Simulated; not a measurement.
# ThH2 (I4/mmm): the equilibrium volume, part 2 of 2

Aim: the volume at which the pressure of ThH2 (I4/mmm) vanishes.

DFT r²SCAN, scalar-relativistic, plane waves, PAW (the target; the first runs use scalar-relativistic PBE).

### Step 5. Stepping to 13.911 Å³/atom, shape and atoms relaxed (PBE, 6×6×6 mesh)

input.yaml

```yaml
crystal:
  lattice:
    - [-2.0033055449, 2.0033055449, 2.599662436]
    - [2.0033055449, -2.0033055449, 2.599662436]
    - [2.0033055449, 2.0033055449, -2.599662436]
  atoms:
    - { symbol: Th, position: [0.0, 0.0, 0.0] }
    - { symbol: H, position: [0.75, 0.25, 0.5] }
    - { symbol: H, position: [0.25, 0.75, 0.5] }
basis:
  ecutwfc: 420
  ecutrho_ratio: 4
kpoints:
  mp_grid: { grid: [6, 6, 6] }
hamiltonian:
  xc: pbe
scf:
  occupations: { method: gaussian, width: 0.05 }
output:
  forces: true
  stress: true
  eigenvalues: true
relax:
  f_tol: 0.04
  max_steps: 40
  cell: { stress_tol: 0.4, fix: [volume] }
```

Started as:

```bash
$ dft run input.yaml --threads 4 --pin off --max-ram 8192MiB --backend cpu --events-out ev --progress --plain --runs-dir out
```

Log:

```text
Warning: RAYON_NUM_THREADS=4 ignored (pool sized by the plan → 4); use --threads N
[... 9 set-up lines as earlier in the session ...]
Crystal: 3 atoms, lattice volume = 41.732 Å³
Basis set: ecut = 420 eV, 821 PW (Γ), exchange–correlation on 54×54×54 points (8 copies of the dense FFT grid, shifted against one another)
Bands: 11, of which v1, the nominal top of the filled ones, is band 7 counted from 1 (6 counted from 0)
[... 2 set-up lines as earlier in the session ...]
k-points: 30 of 216
[... 8 set-up lines as earlier in the session ...]
SCF iter   1: F=—  HF=-13266.843399 eV  |F-HF|=—  |Δ(HF+E_count)|=         —  Δρ=3.47e-3  dr2=2.01e-3  ethr=1.77e-3  ⟨swp⟩=4.0  Hψ=1635  notcnv=0
preconditioner: auto → none  [insulator: Δε(μ)=0.158 eV  Ē_g=12.067 eV  σ=0.050 eV  W_gap=0.95  n_scr=12 (ndim 8)  ℏωp=19.9 eV  f_vac=0.000  D(μ)=0.61/eV (n_scr^D=0)  ε∞_Penn≈3.7]
SCF iter   2: F=—  HF=-13266.844652 eV  |F-HF|=—  |Δ(HF+E_count)|=   1.25e-3  Δρ=1.75e-3  dr2=3.89e-4  ethr=1.44e-5  ⟨swp⟩=2.8  Hψ=790  notcnv=0
SCF iter   3: F=—  HF=-13266.845027 eV  |F-HF|=—  |Δ(HF+E_count)|=   3.75e-4  Δρ=1.81e-4  dr2=4.90e-6  ethr=2.78e-6  ⟨swp⟩=2.0  Hψ=516  notcnv=0
SCF iter   4: F=—  HF=-13266.845032 eV  |F-HF|=—  |Δ(HF+E_count)|=   5.25e-6  Δρ=2.63e-5  dr2=2.92e-7  ethr=3.50e-8  ⟨swp⟩=2.4  Hψ=524  notcnv=0
iter 5 did not close the SCF: its close was put off for the readings that it lacked (scf_convergence_deferred on its scf_iter line)
SCF iter   5: F=-13266.845032 eV  HF=-13266.845032 eV  |F-HF|=4.03e-9  |Δ(HF+E_count)|=   6.17e-8  Δρ=1.05e-5  dr2=1.61e-8  ethr=2.08e-9  ⟨swp⟩=2.0  Hψ=522  notcnv=0
SCF iter   6: F=-13266.845032 eV  HF=-13266.845032 eV  |F-HF|=1.55e-10  |Δ(HF+E_count)|=   6.62e-9  Δρ=1.42e-6  dr2=2.67e-10  ethr=1.15e-10  ⟨swp⟩=2.1  Hψ=1255  notcnv=0
SCF 1 converged in 6 iterations: F = -13266.845032 eV  dr2 = 2.67e-10
relax step   1: F+E_penalty+E_count = -13266.84503213 eV  Δ(F+E_penalty+E_count) = +0.000e0 eV  max|allowed force component| = 1.626e-19 eV/Å  Δτ_max = 0.0000 Å  P = -1.711 GPa  Ω = 41.732 Å³  fix = [volume]  reactions: volume -1.711 GPa  (6 SCF iters, dr2 threshold 1.00e-7 eV, accepted)
[... 9 lines left out ...]
relax step   2: F+E_penalty+E_count = -13266.84779569 eV  Δ(F+E_penalty+E_count) = -2.764e-3 eV  max|allowed force component| = 1.355e-19 eV/Å  Δτ_max = 0.0000 Å  P = -1.914 GPa  Ω = 41.732 Å³  energy of the carried Pulay correction = -3.398e-6 eV  fix = [volume]  reactions: volume -1.914 GPa  (4 SCF iters, dr2 threshold 3.00e-7 eV, accepted)
[... 7 lines left out ...]
relax step   3: F+E_penalty+E_count = -13266.84781616 eV  Δ(F+E_penalty+E_count) = -2.048e-5 eV  max|allowed force component| = 1.084e-19 eV/Å  Δτ_max = 0.0000 Å  P = -1.913 GPa  Ω = 41.732 Å³  fix = [volume]  reactions: volume -1.913 GPa  stress off target by 1.74e-1 GPa on what of the cell is left free  SCF on the basis re-selected at this cell (its energy is not comparable with the rows above)  (3 SCF iters)
basis re-selected at this cell: Δ(F+E_penalty+E_count) = -2.048e-5 eV, ΔP = +0.000 GPa vs the last step (what re-selecting the basis moved, of the pressure what is left beyond the Pulay correction that the steps carried, after the strain that the cell walked since its last selection, with what the two solves' SCF thresholds leave and, on support functions, any second-order correction that the steps lacked; it is no measure of the basis error at this ecutwfc). This SCF's stress stands 1.74e-1 GPa from its target on what of the cell is left free (relax.cell.stress_tol is 4.00e-1 GPa) and its largest allowed force component is 1.08e-19 eV/Å (relax.f_tol is 4.00e-2 eV/Å): within both
SCF converged after 3 iterations
Free energy (F): -13266.847816 eV
Harris-Foulkes:  -13266.847816 eV  (|F-HF|=1.13e-10)
Internal energy: -13266.847027 eV  (E = F + TS)
E sigma→0 (E₀):  -13266.847422 eV
Entropy (-TS):   -0.000789 eV (-0.263 meV/atom)
Fermi energy:    12.780350 eV
--- Per-component energies (eV) ---
  E_band       = -33.588296
  E_kinetic    = 251.629231
  E_local      = -389.853119  (includes V_loc(G=0)·N_el)
  E_nonlocal   = 159.995646
  E_hartree    = 96.290507
  E_xc         = -407.051410
  E_vxc        = -201.038202  (∫ρ·V_xc dr)
  E_paw        = -12048.883422  (= ΣΔE_a)
  E_vpaw       = -46.899816  (= ΣTr[D̂ρ^β])
  E_aug_tail   = -0.002389  (compensation charges beyond the density's cutoff)
  E_ewald      = -928.972072
  E_smearing   = -0.000789  (= −TS)
  E_closure    = -0.000000  (closes the sum)
  Σ components = -13266.847816   (vs F -13266.847816, Δ=0.00e0)
--- Forces (eV/Å), atoms counted from 1 ---
  atom   1  Th     0.00000000     0.00000000     0.00000000
  atom   2  H     -0.00000000    -0.00000000     0.00000000
  atom   3  H      0.00000000     0.00000000     0.00000000
  max |Σ_I F_I| component: 1.63e-19 eV/Å
--- Stress (GPa, compression-positive) ---
       -1.826601       0.000000      -0.000000
        0.000000      -1.826601       0.000000
       -0.000000       0.000000      -2.087060
  P = ⅓ Tr σ = -1.9134 GPa (-19.134 kbar)
--- Band table (eV; the first three rows and the last of 30) ---
  k-point 0: bands = ["-27.4386", "-4.7960", "-4.7960", "-4.7412", "4.5601", "8.7960", "12.6243", "12.6243", "13.3566", "13.7325", "13.7325"]
  k-point 1: bands = ["-27.4128", "-5.1982", "-4.8653", "-4.8639", "5.5529", "8.0536", "12.6134", "13.1551", "13.3484", "13.4694", "14.1280"]
  k-point 2: bands = ["-27.3608", "-5.8699", "-5.1018", "-4.9968", "7.0919", "7.7082", "10.8547", "13.6470", "13.9192", "14.3166", "14.3239"]
  k-point 29: bands = ["-27.3043", "-6.0289", "-5.3650", "-5.3650", "6.0536", "9.7458", "9.8288", "13.9459", "13.9523", "13.9523", "14.7768"]
--- Relaxed structure (2 steps of the walk, 2 accepted, 1 SCFs on fresh bases) ---
  F+E_penalty+E_count = -13266.84781616 eV   max|allowed force component| = 1.084e-19 eV/Å   (the final SCF, on the basis selected at the relaxed cell)
  cell:  # Å, volume = 41.7322 Å³
    - [-2.017638255678551, 2.017638255678551, 2.5628591419427464]
    - [2.017638255678551, -2.017638255678551, 2.5628591419427464]
    - [2.017638255678551, 2.017638255678551, -2.5628591419427464]
  atoms:
    - { symbol: Th, position: [-1.0880756425553036e-72, -4.6942189275713916e-37, -4.6942189275713916e-37] }
    - { symbol: H, position: [0.7499999999999999, 0.24999999999999997, 0.49999999999999994] }
    - { symbol: H, position: [0.24999999999999997, 0.7499999999999999, 0.49999999999999994] }
```

It took 0.91 s on 4 threads of Intel Xeon Platinum 8488C (Sapphire Rapids), shared host; peak memory 0.38 GiB.

Relaxation path:

| step | energy from step 1 (meV/atom) | largest force component (eV/Å) | pressure (GPa) | volume (Å³/atom) |
| --- | --- | --- | --- | --- |
| 1 | 0.0 | 0.000 | -1.71 | 13.911 |
| 2 | -0.9 | 0.000 | -1.91 | 13.911 |
| 3 | -0.9 | 0.000 | -1.91 | 13.911 |

Step 1 is the start. Step 3 repeats the geometry before it on a plane-wave basis chosen anew for the final cell, which leaves the energy as it was. The run keeps the 16 symmetry operations that it found, so it can't reach a distortion that breaks them.

In short: volume 13.911 Å³/atom, pressure -1.91 GPa, metallic.

### Step 6. Stepping to 13.614 Å³/atom, shape and atoms relaxed (PBE, 6×6×6 mesh)

input.yaml

```yaml
crystal:
  lattice:
    - [-2.0032069665, 2.0032069665, 2.5445281249]
    - [2.0032069665, -2.0032069665, 2.5445281249]
    - [2.0032069665, 2.0032069665, -2.5445281249]
  atoms:
    - { symbol: Th, position: [0.0, 0.0, 0.0] }
    - { symbol: H, position: [0.75, 0.25, 0.5] }
    - { symbol: H, position: [0.25, 0.75, 0.5] }
basis:
  ecutwfc: 420
  ecutrho_ratio: 4
kpoints:
  mp_grid: { grid: [6, 6, 6] }
hamiltonian:
  xc: pbe
scf:
  occupations: { method: gaussian, width: 0.05 }
output:
  forces: true
  stress: true
  eigenvalues: true
relax:
  f_tol: 0.01
  max_steps: 40
  cell: { stress_tol: 0.1, fix: [volume] }
```

Started as:

```bash
$ dft run input.yaml --threads 4 --pin off --max-ram 8192MiB --backend cpu --events-out ev --progress --plain --runs-dir out
```

Log (excerpt; [...] marks lines left out):

```text
Warning: RAYON_NUM_THREADS=4 ignored (pool sized by the plan → 4); use --threads N
[...]
[... 4 set-up lines as earlier in the session ...]
[...]
Crystal: 3 atoms, lattice volume = 40.843 Å³
Basis set: ecut = 420 eV, 821 PW (Γ), exchange–correlation on 54×54×54 points (8 copies of the dense FFT grid, shifted against one another)
Bands: 11, of which v1, the nominal top of the filled ones, is band 7 counted from 1 (6 counted from 0)
[... 1 set-up line as earlier in the session ...]
Space group: I4/mmm (ITA 139), of the structure as read, at distance tolerance 3.4e-5 Å
k-points: 30 of 216
[...]
SCF iter   1: F=—  HF=-13266.851402 eV  |F-HF|=—  |Δ(HF+E_count)|=         —  Δρ=3.48e-3  dr2=1.92e-3  ethr=1.77e-3  ⟨swp⟩=4.0  Hψ=1636  notcnv=0
[...]
       -0.000000      -0.033117      -0.000000
        0.000000       0.000000      -0.135251
  P = ⅓ Tr σ = -0.0672 GPa (-0.672 kbar)
--- Band table (eV; the first three rows and the last of 30) ---
  k-point 0: bands = ["-27.0726", "-4.4088", "-4.4088", "-4.3484", "4.8000", "9.0611", "12.9246", "12.9246", "13.7328", "14.0518", "14.0518"]
[...]
--- Relaxed structure (2 steps of the walk, 2 accepted, 1 SCFs on fresh bases) ---
  F+E_penalty+E_count = -13266.85370099 eV   max|allowed force component| = 2.349e-19 eV/Å   (the final SCF, on the basis selected at the relaxed cell)
  cell:  # Å, volume = 40.8431 Å³
    - [-2.010124214682501, 2.010124214682501, 2.5270457744342516]
    - [2.010124214682501, -2.010124214682501, 2.5270457744342516]
    - [2.010124214682501, 2.010124214682501, -2.5270457744342516]
  atoms:
    - { symbol: Th, position: [3.153711693372953e-36, -3.5147758878093086e-37, -3.505189282153884e-36] }
    - { symbol: H, position: [0.7499999999999998, 0.25000000000000006, 0.4999999999999999] }
    - { symbol: H, position: [0.25000000000000006, 0.7499999999999998, 0.4999999999999999] }
```

Run time: 0.9 s. Hardware: 4 threads of Intel Xeon Platinum 8488C (Sapphire Rapids), shared host; peak memory 0.38 GiB.

Step by step:

| step | energy from step 1 (meV/atom) | largest force component (eV/Å) | pressure (GPa) | volume (Å³/atom) |
| --- | --- | --- | --- | --- |
| 1 | 0.0 | 0.000 | 0.04 | 13.614 |
| 2 | -0.2 | 0.000 | -0.07 | 13.614 |
| 3 | -0.2 | 0.000 | -0.07 | 13.614 |

Step 1 is the start. Step 3 repeats the geometry before it on a plane-wave basis chosen anew for the final cell, which leaves the energy as it was. The run keeps the 16 symmetry operations that it found, so it can't reach a distortion that breaks them.

This gives: volume 13.614 Å³/atom, pressure -0.07 GPa, no gap.

### Step 7. First run at r²SCAN

input.yaml

```yaml
crystal:
  lattice:
    - [-2.0101242147, 2.0101242147, 2.5270457744]
    - [2.0101242147, -2.0101242147, 2.5270457744]
    - [2.0101242147, 2.0101242147, -2.5270457744]
  atoms:
    - { symbol: Th, position: [0.0, 0.0, 0.0] }
    - { symbol: H, position: [0.75, 0.25, 0.5] }
    - { symbol: H, position: [0.25, 0.75, 0.5] }
basis:
  ecutwfc: 500
  ecutrho_ratio: 4
kpoints:
  mp_grid: { grid: [12, 12, 12] }
hamiltonian:
  xc: r2scan
scf:
  occupations: { method: gaussian, width: 0.05 }
output:
  forces: true
  stress: true
  eigenvalues: true
relax:
  f_tol: 0.02
  max_steps: 40
  cell: { stress_tol: 0.2, fix: [volume] }
```

Started as:

```bash
$ dft run input.yaml --threads 4 --pin off --max-ram 8192MiB --backend cpu --events-out ev --progress --plain --runs-dir out
```

Log (excerpt; [...] marks lines left out):

```text
Warning: RAYON_NUM_THREADS=4 ignored (pool sized by the plan → 4); use --threads N
[...]
[... 1 set-up line as earlier in the session ...]
Pseudopotential: Th, paw, valence charge 12, recommended cutoff 500 eV (meta_gga), Th.paw
Pseudopotential: H, paw, valence charge 1, recommended cutoff 500 eV (meta_gga), H.paw
Functional definition: r2SCAN
[...]
Crystal: 3 atoms, lattice volume = 40.843 Å³
Basis set: ecut = 500 eV, 1041 PW (Γ), exchange–correlation on 120×120×120 points (64 copies of the dense FFT grid, shifted against one another)
Bands: 11, of which v1, the nominal top of the filled ones, is band 7 counted from 1 (6 counted from 0)
[... 2 set-up lines as earlier in the session ...]
k-points: 163 of 1728
[...]
--- Stress (GPa, compression-positive) ---
        0.104201       0.000000       0.000000
        0.000000       0.104201       0.000000
       -0.000000      -0.000000       0.204045
  P = ⅓ Tr σ = 0.1375 GPa (1.375 kbar)
--- Band table (eV; the first three rows and the last of 163) ---
  k-point 0: bands = ["-28.1126", "-5.0425", "-5.0425", "-4.9970", "4.5182", "8.8018", "13.1926", "13.1926", "14.0729", "14.3737", "14.3737"]
[...]
--- Relaxed structure (1 steps of the walk, 1 accepted, 1 SCFs on fresh bases) ---
  F+E_penalty+E_count = -13278.12793662 eV   max|allowed force component| = 5.421e-20 eV/Å   (the final SCF, on the basis selected at the relaxed cell)
  cell:  # Å, volume = 40.8431 Å³
    - [-2.0101242147, 2.0101242147, 2.5270457744]
    - [2.0101242147, -2.0101242147, 2.5270457744]
    - [2.0101242147, 2.0101242147, -2.5270457744]
  atoms:
    - { symbol: Th, position: [0.0, 0.0, 0.0] }
    - { symbol: H, position: [0.7500000000000001, 0.24999999999999994, 0.5000000000000001] }
    - { symbol: H, position: [0.24999999999999994, 0.7500000000000001, 0.5000000000000001] }
```

It took 3.8 s on 4 threads of Intel Xeon Platinum 8488C (Sapphire Rapids), shared host; peak memory 0.6 GiB.

Relaxation path:

| step | energy from step 1 (meV/atom) | largest force component (eV/Å) | pressure (GPa) | volume (Å³/atom) |
| --- | --- | --- | --- | --- |
| 1 | 0.0 | 0.000 | 0.14 | 13.614 |
| 2 | 0.0 | 0.000 | 0.14 | 13.614 |

Step 1 is the start. Step 2 repeats the geometry before it on a plane-wave basis chosen anew for the final cell, which leaves the energy as it was.

Read off: volume 13.614 Å³/atom, pressure 0.14 GPa, no gap.

### Step 8. Next volume: 13.669 Å³/atom, shape and atoms relaxed

input.yaml

```yaml
crystal:
  lattice:
    - [-2.0128008147, 2.0128008147, 2.5304106862]
    - [2.0128008147, -2.0128008147, 2.5304106862]
    - [2.0128008147, 2.0128008147, -2.5304106862]
  atoms:
    - { symbol: Th, position: [0.0, 0.0, 0.0] }
    - { symbol: H, position: [0.75, 0.25, 0.5] }
    - { symbol: H, position: [0.25, 0.75, 0.5] }
basis:
  ecutwfc: 500
  ecutrho_ratio: 4
kpoints:
  mp_grid: { grid: [12, 12, 12] }
hamiltonian:
  xc: r2scan
scf:
  occupations: { method: gaussian, width: 0.05 }
output:
  forces: true
  stress: true
  eigenvalues: true
relax:
  f_tol: 0.01
  max_steps: 40
  cell: { stress_tol: 0.1, fix: [volume] }
```

Started as:

```bash
$ dft run input.yaml --threads 4 --pin off --max-ram 8192MiB --backend cpu --events-out ev --progress --plain --runs-dir out
```

Log (excerpt; [...] marks lines left out):

```text
Warning: RAYON_NUM_THREADS=4 ignored (pool sized by the plan → 4); use --threads N
[...]
[... 4 set-up lines as earlier in the session ...]
[...]
Crystal: 3 atoms, lattice volume = 41.006 Å³
Basis set: ecut = 500 eV, 1041 PW (Γ), exchange–correlation on 120×120×120 points (64 copies of the dense FFT grid, shifted against one another)
Bands: 11, of which v1, the nominal top of the filled ones, is band 7 counted from 1 (6 counted from 0)
[... 2 set-up lines as earlier in the session ...]
k-points: 163 of 1728
[...]
        0.000000      -0.252198       0.000000
        0.000000       0.000000      -0.150555
  P = ⅓ Tr σ = -0.2183 GPa (-2.183 kbar)
--- Band table (eV; the first three rows and the last of 163) ---
  k-point 0: bands = ["-28.1809", "-5.1154", "-5.1154", "-5.0708", "4.4729", "8.7501", "13.1369", "13.1369", "13.9960", "14.3164", "14.3164"]
[...]
--- Relaxed structure (2 steps of the walk, 2 accepted, 1 SCFs on fresh bases) ---
  F+E_penalty+E_count = -13278.12794507 eV   max|allowed force component| = 1.175e-19 eV/Å   (the final SCF, on the basis selected at the relaxed cell)
  cell:  # Å, volume = 41.0065 Å³
    - [-2.0108759209452134, 2.0108759209452134, 2.5352574327629442]
    - [2.0108759209452134, -2.0108759209452134, 2.5352574327629442]
    - [2.0108759209452134, 2.0108759209452134, -2.5352574327629442]
  atoms:
    - { symbol: Th, position: [2.7862449852193916e-36, 2.9447206517714715e-37, 1.4950637520253465e-36] }
    - { symbol: H, position: [0.7499999999999999, 0.25000000000000006, 0.49999999999999994] }
    - { symbol: H, position: [0.25000000000000006, 0.7499999999999999, 0.49999999999999994] }
```

Wall time 5.5 s (4 threads of Intel Xeon Platinum 8488C (Sapphire Rapids), shared host); peak memory 0.6 GiB.

Relaxation path:

| step | energy from step 1 (meV/atom) | largest force component (eV/Å) | pressure (GPa) | volume (Å³/atom) |
| --- | --- | --- | --- | --- |
| 1 | 0.0 | 0.000 | -0.25 | 13.669 |
| 2 | 0.0 | 0.000 | -0.22 | 13.669 |
| 3 | 0.0 | 0.000 | -0.22 | 13.669 |

Step 1 is the start. Step 3 repeats the geometry before it on a plane-wave basis chosen anew for the final cell, which leaves the energy as it was.

Result: volume 13.669 Å³/atom, pressure -0.22 GPa, no gap.

### Step 9. Volume 13.635 Å³/atom, shape and atoms relaxed

input.yaml: that of step 8 with these lines changed.

```diff
@@ -2,5 +2,5 @@
   lattice:
-    - [-2.0128008147, 2.0128008147, 2.5304106862]
-    - [2.0128008147, -2.0128008147, 2.5304106862]
-    - [2.0128008147, 2.0128008147, -2.5304106862]
+    - [-2.0092290323, 2.0092290323, 2.5331810806]
+    - [2.0092290323, -2.0092290323, 2.5331810806]
+    - [2.0092290323, 2.0092290323, -2.5331810806]
   atoms:
```

Started as:

```bash
$ dft run input.yaml --threads 4 --pin off --max-ram 8192MiB --backend cpu --events-out ev --progress --plain --runs-dir out
```

Log (excerpt; [...] marks lines left out):

```text
Warning: RAYON_NUM_THREADS=4 ignored (pool sized by the plan → 4); use --threads N
[...]
[... 4 set-up lines as earlier in the session ...]
[...]
Crystal: 3 atoms, lattice volume = 40.906 Å³
Basis set: ecut = 500 eV, 1041 PW (Γ), exchange–correlation on 120×120×120 points (64 copies of the dense FFT grid, shifted against one another)
Bands: 11, of which v1, the nominal top of the filled ones, is band 7 counted from 1 (6 counted from 0)
[... 2 set-up lines as earlier in the session ...]
k-points: 163 of 1728
[...]
--- Stress (GPa, compression-positive) ---
       -0.001396       0.000000       0.000000
        0.000000      -0.001396       0.000000
       -0.000000      -0.000000       0.061025
  P = ⅓ Tr σ = 0.0194 GPa (0.194 kbar)
--- Band table (eV; the first three rows and the last of 163) ---
  k-point 0: bands = ["-28.1384", "-5.0703", "-5.0703", "-5.0254", "4.5009", "8.7773", "13.1723", "13.1723", "14.0326", "14.3549", "14.3549"]
[...]
--- Relaxed structure (1 steps of the walk, 1 accepted, 1 SCFs on fresh bases) ---
  F+E_penalty+E_count = -13278.12800619 eV   max|allowed force component| = 7.228e-20 eV/Å   (the final SCF, on the basis selected at the relaxed cell)
  cell:  # Å, volume = 40.9058 Å³
    - [-2.0092290323, 2.0092290323, 2.5331810806]
    - [2.0092290323, -2.0092290323, 2.5331810806]
    - [2.0092290323, 2.0092290323, -2.5331810806]
  atoms:
    - { symbol: Th, position: [0.0, 0.0, 0.0] }
    - { symbol: H, position: [0.7499999999999999, 0.25000000000000006, 0.49999999999999994] }
    - { symbol: H, position: [0.25000000000000006, 0.7499999999999999, 0.49999999999999994] }
```

It took 3.9 s on 4 threads of Intel Xeon Platinum 8488C (Sapphire Rapids), shared host; peak memory 0.6 GiB.

Relaxation path:

| step | energy from step 1 (meV/atom) | largest force component (eV/Å) | pressure (GPa) | volume (Å³/atom) |
| --- | --- | --- | --- | --- |
| 1 | 0.0 | 0.000 | 0.02 | 13.635 |
| 2 | 0.0 | 0.000 | 0.02 | 13.635 |

Step 1 is the start. Step 2 repeats the geometry before it on a plane-wave basis chosen anew for the final cell, which leaves the energy as it was.

Result: volume 13.635 Å³/atom, pressure 0.02 GPa, a metal on this mesh.

### Step 10. The volume search in one table

| step | level | mesh | relaxed | volume (Å³/atom) | pressure (GPa) |
| --- | --- | --- | --- | --- | --- |
| 2 | PBE | 6×6×6 | nothing | 15.414 | -9.46 |
| 3 | PBE | 6×6×6 | shape, atoms | 15.414 | -9.08 |
| 4 | PBE | 6×6×6 | shape, atoms | 14.643 | -5.79 |
| 5 | PBE | 6×6×6 | shape, atoms | 13.911 | -1.91 |
| 6 | PBE | 6×6×6 | shape, atoms | 13.614 | -0.07 |
| 7 | r²SCAN | 12×12×12 | shape, atoms | 13.614 | 0.14 |
| 8 | r²SCAN | 12×12×12 | shape, atoms | 13.669 | -0.22 |
| 9 | r²SCAN | 12×12×12 | shape, atoms | 13.635 | 0.02 |

The cell before and after:

| cell as typed | before | after | change |
| --- | --- | --- | --- |
| a (Å) | 3.954 | 3.807 | -3.7 % |
| b (Å) | 3.954 | 3.807 | -3.7 % |
| c (Å) | 3.954 | 3.807 | -3.7 % |
| α (°) | 115.43 | 116.28 | +0.85° |
| β (°) | 115.43 | 116.28 | +0.85° |
| γ (°) | 98.12 | 96.57 | -1.55° |
| volume (Å³/atom) | 15.414 | 13.635 | -11.5 % |
| shortest distance (Å) | 2.478 | 2.375 | -4.1 % |
| space group | I4/mmm | I4/mmm | same |

### Step 11. Outcome

This closing draws on all 2 parts. Changes of volume or cell count from the first structure of part 1.

| quantity | value |
| --- | --- |
| volume | 13.635 Å³/atom |
| pressure | 0.02 GPa |
| conventional cell | a = 4.018 Å, b = 4.018 Å, c = 5.066 Å, α = 90.00°, β = 90.00°, γ = 90.00° |
| gap on the mesh | none (metal) |

In words: From the first run shown, the volume went from 15.41 to 13.64 Å³/atom (-11.5 %) in 8 runs, where the pressure is zero within 0.02 GPa. Spin–orbit coupling is left out, though the cell holds Th; in elements this heavy it can shift levels and gaps by tenths of an eV.
